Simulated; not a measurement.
The calculation used DFT PBE, scalar-relativistic, plane waves, PAW. Settings: cutoff 420 eV, Γ-centred meshes spaced at most about 0.3 Å⁻¹, and about 0.25 Å⁻¹ or finer for metals (2π included), Gaussian smearing. No spin polarisation.

All energies are static (0 K, no zero-point motion).

Two forms of YAlC₄N₄ were relaxed alike.

1.

Space group P4/mmm (No. 123). a = 7.816 Å, b = 7.816 Å, c = 3.589 Å, α = 90.00°, β = 90.00°, γ = 90.00°
| atom | site | symmetry | x | y | z |
| --- | --- | --- | --- | --- | --- |
| Y | 1c | 4/mmm | 0.5000 | 0.5000 | 0.0000 |
| Al | 1a | 4/mmm | 0.0000 | 0.0000 | 0.0000 |
| C | 4j | m.2m | 0.1817 | 0.8183 | 0.0000 |
| N | 4j | m.2m | 0.2877 | 0.7123 | 0.0000 |

2.

Space group Cm (No. 8). a = 6.938 Å, b = 6.856 Å, c = 7.944 Å, α = 90.00°, β = 111.12°, γ = 90.00°
| atom | site | symmetry | x | y | z |
| --- | --- | --- | --- | --- | --- |
| Y | 2a | m | 0.1329 | 0.5000 | 0.5696 |
| Al | 2a | m | 0.4598 | 0.5000 | 0.9904 |
| C | 4b | 1 | 0.0099 | 0.1994 | 0.1862 |
| C | 4b | 1 | 0.9690 | 0.8106 | 0.8050 |
| N | 4b | 1 | 0.0486 | 0.2926 | 0.3174 |
| N | 4b | 1 | 0.9257 | 0.7313 | 0.6614 |

Task: Which form is favoured at zero pressure, and by what margin per atom?

Result: Cell 2 is lower, by 50 meV/atom. Cell 1 has space group P4/mmm (No. 123), 21.9 Å³/atom and no gap on its mesh; cell 2 has space group Cm (No. 8), 17.6 Å³/atom and a gap of 0.41 eV. The shortest distance is 1.17 Å (C–N) in cell 1 and 1.17 Å (C–N) in cell 2. The denser one is the lower, and pressure would at first widen the difference. In cell 1, Y is surrounded by 4 N at 2.35 Å; Al is surrounded by 4 C at 2.01 Å; C is surrounded by 1 N at 1.17 Å and 1 Al at 2.01 Å; N has 1 C at 1.17 Å and 1 Y at 2.35 Å. In cell 2, around Y lie 4 N at 2.35–2.42 Å, 2 N at 2.64 Å, 2 C at 2.73 Å, 1 Al at 3.29 Å and 2 C at 3.29 Å; Al has 4 C at 1.98–2.00 Å, 4 N at 3.14–3.16 Å and 1 Y at 3.29 Å; around C on its first site lie 1 N at 1.17 Å and 1 Al at 2.00 Å; N on its first site is surrounded by 1 C at 1.17 Å and 1 Y at 2.35 Å; 2 more sites not described. Origin: cell 1, invented; cell 2, invented, then shaken at random and relaxed again.

Kohn–Sham gaps at this level usually fall short of measured ones. Cells relaxed within their symmetry can be saddle points.
